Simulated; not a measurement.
An ordered 4-atom cell of BiB2Sb on the zincblende lattice (R3m), relaxed with r2SCAN, was run in a PAW code under altered settings. All numbers are computed, without spin polarisation but where a row says otherwise.

```
Sb Bi B
1.0
     1.89665    1.09503    6.20180
    -1.89665    1.09503    6.20180
     0.00000   -2.19007    6.20180
Sb Bi B
1 1 2
Direct
  0.00034 0.00034 0.00034
  0.49971 0.49971 0.49971
  0.62811 0.62811 0.62811
  0.12185 0.12185 0.12185
```

The base run's other keys:
```yaml
kpoints:
  mp_grid: { grid: [4, 4, 4] }
hamiltonian:
  xc: hse06
scf:
  occupations: { method: fixed }
  n_extra_bands: 5
```

It takes 18 iterations with 1503 plane waves at 420 eV and 13 k points, and leaves a mean stress of -1.59 GPa. The gap over this mesh is 1.114 eV. It ran on 4 threads of Arm Neoverse V2, on a shared host.

Outcomes, with energy and stress as changes against the base:
```csv
setting,outcome,ΔF (meV/atom),Δ mean stress (GPa),gap on the mesh (eV),iterations,wall time
"PBE hybrid, exx coeff 0.35, unscreened",converged,–,-1.3,2.267,23,23 s
hamiltonian.xc: r2scan50 (cutoff then 500 eV),converged,–,-2.8,3.000,22,34 s
scf.occupations: tetrahedron,refused,–,–,–,–,0.02 s
```
A dash marks a value that wasn't obtained or can't be compared. Stress is positive in compression. The base took 20 s.

- PBE hybrid, exx coeff 0.35, unscreened. That is 35 % exact exchange, at all ranges, against HSE06's 25 % screened at 0.208 1/Å. The mean stress moves by -1.3 GPa and the gap on the mesh by +1.153 eV (to 2.267). Totals of different functionals aren't comparable.
- hamiltonian.xc: r2scan50. The cutoff follows the functional, from 420 to 500 eV. The mean stress moves by -2.8 GPa and the gap on the mesh by +1.886 eV (to 3.000). It's another functional on the same cell, so totals aren't comparable.
- scf.occupations: tetrahedron. The program doesn't start. Error: 2 input errors — fix all and re-run

Spin-orbit coupling is left out; in compounds of Pb, Bi, Tl or Hg it can lower a gap by up to about 1 eV, split its edges or invert the bands.

The stress of a hybrid is loosely converged in these runs.

The meshes of the hybrids are coarse, so their gaps aren't converged to the digits shown.
